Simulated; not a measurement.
# Trial structures of Nd2AlO: starts and ends

The calculation used DFT PBE, scalar-relativistic, plane waves, PAW, and for the lanthanide a 4f-in-core norm-conserving potential. Settings: cutoff 660 eV, Γ-centred meshes spaced at most about 0.3 Å⁻¹, and about 0.25 Å⁻¹ or finer for metals (2π included), Gaussian smearing. No spin polarisation in the final relaxations.

Each guess was relaxed in cell and atoms at zero pressure, within the symmetry of its start. These are static total energies at zero pressure. Coordination counts Al or Nd atoms around O (for each partner element, those within 1.25 times its shortest distance or 1.15 times the sum of covalent radii, where it is the nearest in units of that sum or under 1.3; a plus sign parts groups by distance over the sum of covalent radii).

| guess | made from | start group | V start (Å³/atom) | end group | V end (Å³/atom) | coordination at the end | gap on mesh (eV) | E over the lowest end (meV/atom) |
| --- | --- | --- | --- | --- | --- | --- | --- | --- |
| 1 | ErIn2Sn type | P4/mmm | 19.3 | P4/mmm | 21.5 | O 8 | 0 | 503 |
| 2 | Ca2TlCd type | P4/mmm | 22.1 | P4/mmm | 20.0 | O 8 | 0 | 104 |
| 3 | random cell | Fd-3m | 23.7 | Fd-3m | 34.7 | O 4 | 0 | 540 |
| 4 | NaLi2N type | Cmmm | 20.7 | ? | ? | ? | ? | ? |
| 5 | Na2LiN type | P6/mmm | 19.0 | P6/mmm | 21.9 | O 2+6 | 0 | 489 |
| 6 | NbInSe2 type | P-6m2 | 18.8 | P-6m2 | 21.8 | O 6 | 0 | 0 |

Guess 4 as it starts:

```cif
data_structure
_symmetry_space_group_name_H-M 'Cmmm'
_symmetry_Int_Tables_number 65
_cell_length_a 4.2626
_cell_length_b 7.3368
_cell_length_c 5.3023
_cell_angle_alpha 90.000
_cell_angle_beta 90.000
_cell_angle_gamma 90.000
_cell_volume 165.83
loop_
_atom_site_label
_atom_site_type_symbol
_atom_site_symmetry_multiplicity
_atom_site_Wyckoff_symbol
_atom_site_fract_x
_atom_site_fract_y
_atom_site_fract_z
_atom_site_occupancy
Nd1 Nd 4 j 0.50000 0.66600 0.50000 1
Al1 Al 2 c 0.50000 0.00000 0.50000 1
O1 O 2 b 0.50000 0.00000 0.00000 1
```

Task: Predict the end of this guess and its energy over the lowest end.

Result: It ends in space group P6/mmm (No. 191), with a = 5.902 Å, c = 3.497 Å, 26.4 Å³/atom and no gap. It lies 0.92 eV/atom over the lowest end, above guess 3 and so the highest of the set. Counting Al or Nd atoms around O, this end has O 2 and the lowest (guess 6) has O 6.

```cif
data_structure
_symmetry_space_group_name_H-M 'P6/mmm'
_symmetry_Int_Tables_number 191
_cell_length_a 5.9018
_cell_length_b 5.9018
_cell_length_c 3.4974
_cell_angle_alpha 90.000
_cell_angle_beta 90.000
_cell_angle_gamma 120.000
_cell_volume 105.50
loop_
_atom_site_label
_atom_site_type_symbol
_atom_site_symmetry_multiplicity
_atom_site_Wyckoff_symbol
_atom_site_fract_x
_atom_site_fract_y
_atom_site_fract_z
_atom_site_occupancy
Nd1 Nd 2 d 0.66667 0.33333 0.50000 1
Al1 Al 1 b 0.00000 0.00000 0.50000 1
O1 O 1 a 0.00000 0.00000 0.00000 1
```

Formation energies are uncorrected and refer to the elements' standard structures at the same level (O₂ as a molecule).

Task: Is the lowest end bound against the elements?

Result: Yes: its formation energy is −1.21 eV/atom. It lies below the elements, which doesn't yet make it stable against other compounds or structures.

The k mesh leaves some 4 meV/atom of noise in the energy of each metallic cell. In P-6m2, P4/mmm at 20.0 Å³/atom, P6/mmm at 21.9 Å³/atom, P4/mmm at 21.5 Å³/atom, P6/mmm at 26.4 Å³/atom an odd number of valence electrons (the lanthanide is held trivalent, its 4f shell in the core) allows no gap without spin; another valence of the lanthanide, a larger cell or a magnetic state could open one. A magnetic state wasn't ruled out in cells without spin, among them P-6m2, P4/mmm at 20.0 Å³/atom, P4/mmm at 21.5 Å³/atom, P6/mmm at 26.4 Å³/atom. Cells relaxed within their symmetry can be saddle points. A lower structure may well exist outside this small set. Some types were kept out of the candidates beforehand, so the set may lack a known form.

The lanthanide is trivalent by construction, without f bands, f moments or other valences. The reference runs of the other elements, and any phases without the lanthanide, used 420 eV, which shifts energies against them by under 10 meV/atom. The lanthanide's reference is the lowest of its hcp, dhcp and fcc cells.

Run times: 6 of the runs behind this (PBE cell relaxation; inputs of 4 to 8 atoms) needed 73 s to 4.2 min of wall time each (median 2.3 min), on one thread of Intel Xeon Platinum 8488C (Sapphire Rapids). Launch command: `dft run input.yaml --threads 1 --pin off --max-ram 2560MiB --backend cpu --events-out ev --progress --plain --runs-dir out`. The hosts were shared, and the program was a development build.
